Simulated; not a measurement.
input.yaml

```yaml
crystal:
  lattice:
    - [3.5996230182, 0.0, 0.0]
    - [-1.7998115091, 3.1173649778, 0.0]
    - [0.0, 0.0, 11.5524372057]
  atoms:
    - { symbol: La, position: [0.0, 1.0, 0.0] }
    - { symbol: La, position: [1.0, 1.0, 0.5] }
    - { symbol: La, position: [0.3333333333, 0.6666666667, 0.75] }
    - { symbol: La, position: [0.6666666667, 0.3333333333, 0.25] }
hamiltonian:
  xc: lda
  pseudopotentials:
    kind: paw
    paw:
      La: "pseudopotentials/La.paw"
basis:
  ecutwfc: 420
  fft_grid_basis: typed
kpoints:
  mp_grid: { grid: [10, 10, 3], shift: [0, 0, 0] }
magnetization:
  spin_polarized: false
scf:
  occupations: { method: cold, width: 1.0 }
  lower_state_search: "off"
output:
  stress: true
```

and its output:

```
Warning: the record states the generating functional pbe (its physics header spells it `PBE`), which answers neither for hamiltonian.xc's functional nor for the lda family's — results may be inconsistent (PPs are generated against a specific XC)
band count auto-derived: 42 (N_el = 44.0; filled up to band 22; 27 by the electrons, moments and atoms)
Engine: dft, aarch64-unknown-linux-gnu
Pseudopotentials: kind: paw
Pseudopotential: La, paw, valence charge 11, recommended cutoff 420 eV (normal) 
Functional definition: SPW92
  exchange = slater_x
  correlation = pw_c
Crystal: 4 atoms, lattice volume = 129.634 Å³
Basis set: ecut = 420 eV, 2487 PW (Γ)
Bands: 42, of which v1, the nominal top of the filled ones, is band 22 counted from 1 (21 counted from 0)
Symmetry: 24 space group operations
Space group: P63/mmc (ITA 194), of the structure as read, at distance tolerance 5.1e-5 Å
k-points: 28 of 300
Non-local potential: La, projectors of the file, l = 0: 3, l = 1: 2, l = 2: 2, l = 3: 3
PAW form: soft (Blöchl's): semilocal exchange-correlation on the pseudo side does not see the compensation charge
PAW frozen core: La, regenerated for the run's functional, and the local potential with it (the file was generated under x = pbe(κ = 0.804, μ = 0.2195149727645171), c = pbe(β = 0.06672455060314922))
PAW one-centre angular grid: La, 590 points (default); XC on 64 Gauss nodes
Initial density: superposition of atomic densities (neutral atoms: chi_scale 0, normalization atom), corrected by the library's trained network
Initial wavefunctions: pseudopotential atomic-orbital guess
Functional: x = slater, c = lda
SCF iter   1: F=—  HF=-24304.635466 eV  |F-HF|=—  |Δ(HF+E_count)|=         —  Δρ=7.93e-3  dr2=7.14e-2  ethr=1.77e-3  ⟨swp⟩=4.9  Hψ=10135  notcnv=0
automatic band count: the SCF goes on with 62 bands, as 42 were too few: the levels above may hold too much charge
SCF iter   2: F=—  HF=-24304.622296 eV  |F-HF|=—  |Δ(HF+E_count)|=   1.32e-2  S|Δr|=    0.00e0  Δρ=5.02e-3  dr2=3.27e-2  ethr=1.62e-4  ⟨swp⟩=1.7  Hψ=2073  notcnv=0
SCF iter   3: F=—  HF=-24304.612314 eV  |F-HF|=—  |Δ(HF+E_count)|=   9.98e-3  S|Δr|=    0.00e0  Δρ=7.82e-4  dr2=5.68e-4  ethr=7.43e-5  ⟨swp⟩=2.1  Hψ=2961  notcnv=0
SCF iter   4: F=—  HF=-24304.612150 eV  |F-HF|=—  |Δ(HF+E_count)|=   1.64e-4  S|Δr|=    0.00e0  Δρ=1.69e-4  dr2=2.55e-5  ethr=1.29e-6  ⟨swp⟩=2.1  Hψ=2701  notcnv=0
SCF iter   5: F=—  HF=-24304.612144 eV  |F-HF|=—  |Δ(HF+E_count)|=   5.36e-6  S|Δr|=    0.00e0  Δρ=3.00e-5  dr2=8.81e-7  ethr=5.79e-8  ⟨swp⟩=2.0  Hψ=2100  notcnv=0
SCF iter   6: F=-24304.612144 eV  HF=-24304.612144 eV  |F-HF|=7.43e-9  |Δ(HF+E_count)|=   2.52e-7  S|Δr|=    0.00e0  Δρ=3.78e-6  dr2=1.89e-8  ethr=2.27e-10  ⟨swp⟩=4.0  Hψ=3964  notcnv=0
SCF 1 converged in 6 iterations: F = -24304.612144 eV  dr2 = 1.89e-8
SCF converged after 6 iterations
Stability not checked: this state was not tested for a lower state beside it, because cold or Methfessel-Paxton smearing, or corrected tetrahedra, fill the levels in a way that the test cannot read (fill_not_monotonic; see scf.lower_state_search)
Free energy (F): -24304.612144 eV
Harris-Foulkes:  -24304.612144 eV  (|F-HF|=7.43e-9)
Internal energy: -24304.363659 eV  (E = F + TS)
E sigma→0 (E₀):  -24304.529316 eV
Entropy (-TS):   -0.248485 eV (-62.121 meV/atom)
Fermi energy:    12.617448 eV
--- Per-component energies (eV) ---
  E_band       = -103.792060
  E_kinetic    = 780.965811
  E_local      = -1169.306283  (includes V_loc(G=0)·N_el)
  E_nonlocal   = 397.741067
  E_hartree    = 374.147339
  E_xc         = -556.670798
  E_vxc        = -594.018747  (∫ρ·V_xc dr)
  E_paw        = -20975.887579  (= ΣΔE_a)
  E_vpaw       = -267.465178  (= ΣTr[D̂ρ^β])
  E_aug_tail   = -0.000001  (compensation charges beyond the density's cutoff)
  E_ewald      = -3156.644081
  E_core_change = 1.290865  (= ΣΔE_core)
  E_smearing   = -0.248485  (= −TS)
  E_closure    = 0.000000  (closes the sum)
  Σ components = -24304.612144   (vs F -24304.612144, Δ=0.00e0)
--- Stress (GPa, compression-positive) ---
        0.151197      -0.000000      -0.000000
       -0.000000       0.151197       0.000000
       -0.000000       0.000000       0.656051
  P = ⅓ Tr σ = 0.3195 GPa (3.195 kbar)
```

Launched by

```sh
dft run input.yaml --threads 2 --pin off --max-ram 5120MiB --backend cpu --events-out ev --progress --plain --runs-dir out
```

On 2 threads of Arm Neoverse V1 (shared host) this took about 5.6 s of wall time and 11 s of CPU time, with 0.48 GiB at the peak.
